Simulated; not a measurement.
The cell below belongs to a search over invented structures; it isn't taken from experiment.

Input and command of a plane-wave DFT calculation:

```yaml
crystal:
  lattice:
    - [5.19397916, 0.0, 0.0]
    - [-2.59698958, 4.4981179, 0.0]
    - [0.0, 0.0, 4.74513658]
  atoms:
    - { symbol: Fe, position: [0.33333333, 0.66666667, 0.89307377], spin: 4.0 }
    - { symbol: Fe, position: [0.66666667, 0.33333333, 0.89307377], spin: 4.0 }
    - { symbol: S, position: [0.5, 0.0, 0.1957363] }
    - { symbol: S, position: [0.0, 0.5, 0.1957363] }
    - { symbol: S, position: [0.5, 0.5, 0.1957363] }
basis:
  ecutwfc: 420
kpoints:
  mp_grid: { grid: [3, 3, 3] }
hamiltonian:
  xc: pbe
scf:
  occupations: { method: gaussian, width: 0.15 }
  lower_state_search: "off"
output:
  forces: true
  stress: true
  eigenvalues: true
  populations: true
magnetization:
  spin_polarized: true
relax:
  adjacent_minimum: "off"
  f_tol: 0.08
  max_steps: 16
  cell: { stress_tol: 0.8 }
```

```bash
dft run input.yaml --threads 1 --pin off --max-ram 2560MiB --backend cpu --events-out ev --progress --plain --runs-dir out
```

Processor: Arm Neoverse V1, 1 thread, on a host shared with other jobs.

Estimate time, memory and problem size.

About 2.2 min, peak memory 0.34 GiB. It solves 35 bands at 6 k points (after reduction by symmetry) with about 2145 plane waves (on the last cell), in 203 SCF iterations over 17 ionic steps, the closing evaluation included.
